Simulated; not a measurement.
# ScS in the CsCl-type structure

Method: PBEsol, scalar-relativistic; no spin polarisation; PAW, 420 eV, 10×10×10 k-mesh, Gaussian smearing of 0.05 eV. The datasets are the program's generated set soft_2.

```
CELL_PARAMETERS angstrom
3.18606 0.00000 0.00000
0.00000 3.18606 0.00000
0.00000 0.00000 3.18606
ATOMIC_POSITIONS crystal
Sc 0.00000 0.00000 0.00000
S 0.50000 0.50000 0.50000
```

The start was a prototype's sites filled with these elements. The Crystallography Open Database lists the compound in space group Fm-3m (rock salt), so this is a trial structure.

The cell is relaxed to zero pressure at this level.

Path: Γ–X–M–Γ–R–X | R–M, with Γ = (0.000, 0.000, 0.000), X = (0.000, 0.500, 0.000), M = (0.500, 0.500, 0.000), R = (0.500, 0.500, 0.500) in reciprocal vectors of the calculation's cell.

Is it a metal or an insulator, and if it has a gap, where are the band edges on this path?

A metal: bands cross the Fermi level.

Levels between -6 and 6 eV from the Fermi level at the path's named points:
```tsv
point	below E_F (eV)	above E_F (eV)
Γ	-2.02 -2.02 -2.02 -1.28 -1.28	2.69 2.69 2.69 3.31
X	-2.62 -2.62 -0.12	3.05 3.40 4.29 4.29 5.41 5.52
M	-5.60 -5.60 -1.18 -0.90	1.24 1.24 1.77 3.89 5.65
R		3.13 3.13 3.13 3.97 3.97 4.83 4.83 4.83
```

The calculation's cell holds 17 valence electrons, an odd number. Without magnetic order each band takes two, so one stays part-filled and the crystal must be a metal. (Only strong correlation, outside this picture, could make a Mott insulator of it.) A formal count (Sc³⁺, S²⁻) leaves 1 electron a formula unit beyond the anions' closed shells. It goes into the bands above the anion p states, which fits the metal found.

Spin polarisation wasn't tried.

Timing: the PBEsol single point behind this (2 atoms in its input) took 2.6 s of wall time on 4 threads (processor not recorded). The program was a development build.
